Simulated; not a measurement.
ZnO, NiAs type at its r2SCAN geometry, run in a PAW code at 4 levels of theory. The calculation is spin-unpolarised, and the structure need not be a phase that has been made.

The LDA input:
```yaml
crystal:
  lattice:
    - [2.9768608459, 0.0, 0.0]
    - [-1.488430423, 2.5780371161, 0.0]
    - [0.0, 0.0, 5.1256343879]
  atoms:
    - { symbol: Zn, position: [0.0, 0.0, 0.0] }
    - { symbol: Zn, position: [0.0, 0.0, 0.5] }
    - { symbol: O, position: [0.3333333333, 0.6666666667, 0.25] }
    - { symbol: O, position: [0.6666666667, 0.3333333333, 0.75] }
kpoints:
  mp_grid: { grid: [12, 12, 6] }
  band_path:
    path:
      - [0.0, 0.0, 0.0]
      - [0.5, 0.0, 0.0]
      - [0.3333333333, 0.3333333333, 0.0]
      - [0.0, 0.0, 0.5]
      - [0.5, 0.0, 0.5]
      - [0.3333333333, 0.3333333333, 0.5]
    npoints: 1
hamiltonian:
  xc: lda
scf:
  occupations: { method: fixed }
  n_extra_bands: 5
output:
  forces: true
  stress: true
  eigenvalues: true
  write_density: true
  write_potential: true
  elf: true
  volumetric_format: npy
```

Main results, then, where recorded, the levels near the gap in eV from the Fermi energy (columns number the bands from 0), one row a point of the path (Γ, M, K, A, L, H):
```
Crystal: 4 atoms, lattice volume = 39.336 Å³
Symmetry: 24 space group operations
Space group: P63/mmc (ITA 194)
```
```
Basis set: ecut = 420 eV, 749 PW (Γ)
Bands: 23, of which v1, the nominal top of the filled ones, is band 18 counted from 1 (17 counted from 0)
k-points: 76 of 864
Free energy (F): -7603.134711 eV
Fermi energy:    9.547429 eV
--- Stress (GPa, compression-positive) ---
       -6.468116       0.000000       0.000000
        0.000000      -6.468116       0.000000
        0.000000       0.000000      -8.218854
  P = ⅓ Tr σ = -7.0517 GPa (-70.517 kbar)
```
```tsv
band_15	band_16	band_17	band_18	band_19	band_20
-1.242	0.000	0.000	0.711	5.526	8.524
-2.583	-0.797	-0.049	5.961	6.285	6.913
-2.125	-1.870	-1.870	5.852	7.843	9.119
-0.537	-0.537	-0.537	3.777	3.777	10.848
-1.427	-1.197	-1.197	4.996	4.996	9.638
-3.327	-0.339	-0.339	7.179	7.179	7.684
```

With LDA the gap is 0.71 eV and direct, at Γ.

Problem. Another run on the same cell gave
```
Basis set: ecut = 500 eV, 1015 PW (Γ)
Bands: 23, of which v1, the nominal top of the filled ones, is band 18 counted from 1 (17 counted from 0)
k-points: 76 of 864
Free energy (F): -7789.067818 eV
Fermi energy:    9.590514 eV
--- Stress (GPa, compression-positive) ---
       -0.000024       0.000000       0.000000
        0.000000      -0.000024       0.000000
        0.000000       0.000000       0.003041
  P = ⅓ Tr σ = 0.0010 GPa (0.010 kbar)
```
```tsv
band_15	band_16	band_17	band_18	band_19	band_20
-1.272	0.000	0.000	1.357	6.392	9.537
-2.604	-0.748	-0.053	6.832	7.275	7.820
-2.121	-1.845	-1.845	6.914	8.819	10.064
-0.548	-0.548	-0.548	4.470	4.470	11.871
-1.417	-1.199	-1.199	5.889	5.889	10.701
-3.329	-0.342	-0.342	8.170	8.170	8.622
```
Which level of theory and mesh gave it?

Solution. It is r2SCAN, on 12×12×6; the blocks that differ from the first input, but for the band path:
```yaml
hamiltonian:
  xc: r2scan
```
The r2SCAN gap is direct at Γ: 1.36 eV. The mean stress is close to zero (0.00 GPa).

Problem. In the first input these blocks are replaced (the band path and keys that only write files left aside):
```yaml
kpoints:
  mp_grid: { grid: [6, 6, 4] }
hamiltonian:
  xc: hse06
```
What comes out?

Solution.
```
Basis set: ecut = 420 eV, 749 PW (Γ)
Bands: 23, of which v1, the nominal top of the filled ones, is band 18 counted from 1 (17 counted from 0)
k-points: 21 of 144
Exchange kernel: α = 0.2500, screened, ω = 0.2079 Å⁻¹, Wigner–Seitz truncation, v(0) = 1041.9741 eV·Å³, q-mesh 6×6×4
hybrid outer 1: dexx = +2.675e-2 eV, tail = 1.17e-4 eV
hybrid outer 2: dexx = +1.823e-6 eV, tail = 4.77e-8 eV, Δε = 8.97e-3 eV
Free energy (F): -7772.496021 eV
Fermi energy:    8.683755 eV
--- Stress (GPa, compression-positive) ---
        0.644639       0.000000       0.000000
        0.000000       0.644639       0.000000
        0.000000       0.000000       1.383340
  P = ⅓ Tr σ = 0.8909 GPa (8.909 kbar)
```
```tsv
band_15	band_16	band_17	band_18	band_19	band_20
-1.099	0.000	0.000	2.498	7.462	11.118
-2.544	-0.848	-0.071	7.942	8.669	9.265
-2.427	-2.019	-2.019	8.324	10.361	11.305
-0.492	-0.492	-0.492	5.685	5.685	13.129
-1.513	-1.248	-1.248	7.138	7.138	12.150
-3.745	-0.397	-0.397	9.670	9.670	9.758
```
With HSE06 the gap is 2.50 eV and direct, at Γ. The mean pressure at these positions is +0.9 GPa, compression counted positive. (The program warns that its thresholds are loose for a hybrid's stress.)

PBE0. Against the first input these blocks differ (the band path and keys that only write files left aside):
```yaml
kpoints:
  mp_grid: { grid: [6, 6, 4] }
hamiltonian:
  xc: pbe0
```

```
Basis set: ecut = 420 eV, 749 PW (Γ)
Bands: 23, of which v1, the nominal top of the filled ones, is band 18 counted from 1 (17 counted from 0)
k-points: 21 of 144
hybrid outer 1: dexx = +3.512e-2 eV, tail = 1.29e-4 eV
hybrid outer 2: dexx = +1.804e-6 eV, tail = 4.16e-8 eV, Δε = 9.68e-3 eV
Free energy (F): -7772.815883 eV
Fermi energy:    8.290779 eV
--- Stress (GPa, compression-positive) ---
        0.472336       0.000000       0.000000
        0.000000       0.472336       0.000000
        0.000000       0.000000       1.149230
  P = ⅓ Tr σ = 0.6980 GPa (6.980 kbar)
```
```tsv
band_15	band_16	band_17	band_18	band_19	band_20
-1.092	0.000	0.000	3.194	8.201	11.900
-2.559	-0.856	-0.070	8.690	9.427	10.034
-2.449	-2.033	-2.033	9.073	11.137	12.076
-0.491	-0.491	-0.491	6.432	6.432	13.899
-1.521	-1.256	-1.256	7.885	7.885	12.927
-3.768	-0.399	-0.399	10.440	10.440	10.512
```

With PBE0 the gap is 3.19 eV and direct, at Γ. The mean pressure at these positions is +0.7 GPa, compression counted positive. The stress of a hybrid is loosely converged here.

Small level splittings and stresses of the hybrids carry the error of their coarser meshes.

Totals of different functionals can't be compared.

The meshes of the hybrids are coarse, so their gaps aren't converged to the digits shown.

Wall times with 4 atoms in the input: LDA single point, 3.2 s; PBE band structure, 3.3 s; r2SCAN single point, 5.7 s; r2SCAN relaxation, 18 s; PBE relaxation, 25 s; HSE06 single point, 56 s; PBE0 single point, 56 s. They ran on 2 threads of Arm Neoverse V1. Launch command: `dft run input.yaml --threads 2 --pin off --max-ram 2211MiB --backend cpu --events-out ev --progress --plain --runs-dir out`. This isn't a like-for-like benchmark. The hosts were shared with other jobs. The program was a development build.
